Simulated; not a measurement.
A relaxation computed with an electronic-structure code, from input to last step.

```yaml
crystal:
  lattice:
    - [4.0125091702, 0.0, 0.0]
    - [-2.0062545851, 3.4749348743, 0.0]
    - [0.0, 0.0, 6.4258950638]
  atoms:
    - { symbol: Pt, position: [0.3333333333, 0.6666666667, 0.0] }
    - { symbol: Pt, position: [0.6666666667, 0.3333333333, 0.5] }
    - { symbol: Pb, position: [0.3333333333, 0.6666666667, 0.3821] }
    - { symbol: Pb, position: [0.6666666667, 0.3333333333, 0.8821] }
basis:
  ecutwfc: 420
kpoints:
  mp_grid: { grid: [6, 6, 4] }
hamiltonian:
  xc: pbe
scf:
  occupations: { method: gaussian, width: 0.1 }
  lower_state_search: "off"
output:
  forces: true
  stress: true
  eigenvalues: true
relax:
  adjacent_minimum: "off"
  f_tol: 0.04
  max_steps: 70
  cell: { stress_tol: 0.4 }
```

```bash
dft run input.yaml --threads 1 --pin off --max-ram 2560MiB --backend cpu --events-out ev --progress --plain --runs-dir out
```

These are results of DFT PBE, scalar-relativistic, plane waves, PAW, not measurements.

Of 15 frames 10 are shown, positions in Å and forces in eV/Å; the SCF threshold varies from step to step. Steps run on the plane waves of an earlier cell, with a Pulay correction in the pressure. The basis is chosen afresh for the last frame, the zero of the energies, and at times for earlier ones too; energy and pressure step there, also at an unchanged geometry. Here that happened at step 12 (-18 meV/atom, 1.3 GPa); the frames before carry an error of that size.

```xyz
4
Lattice="4.0125 0.0000 0.0000 -2.0063 3.4749 0.0000 0.0000 0.0000 6.4259" Properties=species:S:1:pos:R:3:forces:R:3 pbc="T T T" step=1 free_energy_over_end_meV_per_atom=868.20 pressure_GPa=42.33
Pt    0.0000    2.3166    0.0000    0.0000    0.0000    0.0464
Pt    2.0063    1.1583    3.2129    0.0000    0.0000    0.0464
Pb    0.0000    2.3166    2.4553    0.0000    0.0000   -0.0464
Pb    2.0063    1.1583    5.6683    0.0000    0.0000   -0.0464
4
Lattice="4.3739 0.0000 0.0000 -2.1870 3.7879 0.0000 0.0000 0.0000 6.8448" Properties=species:S:1:pos:R:3:forces:R:3 pbc="T T T" step=3 free_energy_over_end_meV_per_atom=117.32 pressure_GPa=5.35
Pt    0.0000    2.5253   -0.0168    0.0000    0.0000   -0.0672
Pt    2.1870    1.2626    3.4056    0.0000    0.0000   -0.0672
Pb    0.0000    2.5253    2.6322    0.0000    0.0000    0.0672
Pb    2.1870    1.2626    6.0546    0.0000    0.0000    0.0672
4
Lattice="4.5745 0.0000 0.0000 -2.2873 3.9617 0.0000 0.0000 0.0000 6.7531" Properties=species:S:1:pos:R:3:forces:R:3 pbc="T T T" step=4 free_energy_over_end_meV_per_atom=83.08 pressure_GPa=-1.51
Pt    0.0000    2.6411   -0.0801    0.0000    0.0000    0.0504
Pt    2.2873    1.3206    3.2965    0.0000    0.0000    0.0504
Pb    0.0000    2.6411    2.6604    0.0000    0.0000   -0.0504
Pb    2.2873    1.3206    6.0370    0.0000    0.0000   -0.0504
4
Lattice="4.5777 0.0000 0.0000 -2.2889 3.9644 0.0000 0.0000 0.0000 6.5203" Properties=species:S:1:pos:R:3:forces:R:3 pbc="T T T" step=6 free_energy_over_end_meV_per_atom=76.29 pressure_GPa=0.14
Pt    0.0000    2.6430   -0.1096    0.0000    0.0000   -0.0645
Pt    2.2889    1.3215    3.1505    0.0000    0.0000   -0.0645
Pb    0.0000    2.6430    2.6010    0.0000    0.0000    0.0645
Pb    2.2889    1.3215    5.8611    0.0000    0.0000    0.0645
4
Lattice="4.6377 0.0000 0.0000 -2.3188 4.0164 0.0000 0.0000 0.0000 6.2098" Properties=species:S:1:pos:R:3:forces:R:3 pbc="T T T" step=7 free_energy_over_end_meV_per_atom=67.78 pressure_GPa=0.04
Pt    0.0000    2.6776   -0.1645    0.0000    0.0000   -0.2506
Pt    2.3188    1.3388    2.9404    0.0000    0.0000   -0.2506
Pb    0.0000    2.6776    2.5373    0.0000    0.0000    0.2506
Pb    2.3188    1.3388    5.6422    0.0000    0.0000    0.2506
4
Lattice="4.7559 0.0000 0.0000 -2.3780 4.1187 0.0000 0.0000 0.0000 5.5818" Properties=species:S:1:pos:R:3:forces:R:3 pbc="T T T" step=9 free_energy_over_end_meV_per_atom=32.86 pressure_GPa=0.33
Pt    0.0000    2.7458   -0.3093    0.0000    0.0000   -0.1731
Pt    2.3780    1.3729    2.4816    0.0000    0.0000   -0.1731
Pb    0.0000    2.7458    2.4421    0.0000    0.0000    0.1731
Pb    2.3780    1.3729    5.2330    0.0000    0.0000    0.1731
4
Lattice="4.6971 0.0000 0.0000 -2.3485 4.0678 0.0000 0.0000 0.0000 5.8947" Properties=species:S:1:pos:R:3:forces:R:3 pbc="T T T" step=10 free_energy_over_end_meV_per_atom=30.86 pressure_GPa=-1.00
Pt    0.0000    2.7119   -0.3196    0.0000    0.0000   -0.0413
Pt    2.3485    1.3559    2.6278    0.0000    0.0000   -0.0413
Pb    0.0000    2.7119    2.5719    0.0000    0.0000    0.0413
Pb    2.3485    1.3559    5.5193    0.0000    0.0000    0.0413
4
Lattice="4.7074 0.0000 0.0000 -2.3537 4.0767 0.0000 0.0000 0.0000 5.7416" Properties=species:S:1:pos:R:3:forces:R:3 pbc="T T T" step=12 free_energy_over_end_meV_per_atom=6.26 pressure_GPa=1.46
Pt    0.0000    2.7178   -0.3377    0.0000    0.0000   -0.0033
Pt    2.3537    1.3589    2.5331    0.0000    0.0000   -0.0033
Pb    0.0000    2.7178    2.5316    0.0000    0.0000    0.0033
Pb    2.3537    1.3589    5.4024    0.0000    0.0000    0.0033
4
Lattice="4.7729 0.0000 0.0000 -2.3864 4.1335 0.0000 0.0000 0.0000 5.6681" Properties=species:S:1:pos:R:3:forces:R:3 pbc="T T T" step=13 free_energy_over_end_meV_per_atom=0.84 pressure_GPa=0.39
Pt    0.0000    2.7556   -0.3479    0.0000    0.0000    0.0874
Pt    2.3864    1.3778    2.4861    0.0000    0.0000    0.0874
Pb    0.0000    2.7556    2.5137    0.0000    0.0000   -0.0874
Pb    2.3864    1.3778    5.3478    0.0000    0.0000   -0.0874
4
Lattice="4.7820 0.0000 0.0000 -2.3910 4.1413 0.0000 0.0000 0.0000 5.6800" Properties=species:S:1:pos:R:3:forces:R:3 pbc="T T T" step=15 free_energy_over_end_meV_per_atom=0.00 pressure_GPa=-0.04
Pt    0.0000    2.7609   -0.3357    0.0000    0.0000    0.0050
Pt    2.3910    1.3804    2.5043    0.0000    0.0000    0.0050
Pb    0.0000    2.7609    2.5060    0.0000    0.0000   -0.0050
Pb    2.3910    1.3804    5.3460    0.0000    0.0000   -0.0050
```

The start puts this composition into another compound's structure type, which needn't suit it. At the end the space group is P6_3/mmc (tolerance 0.05 Å).

It took 110 s on 1 thread of Arm Neoverse V2, on a shared host, peak memory 0.37 GiB.

The k mesh is coarse. Spin–orbit coupling is left out, which can shift energies with elements as heavy as these.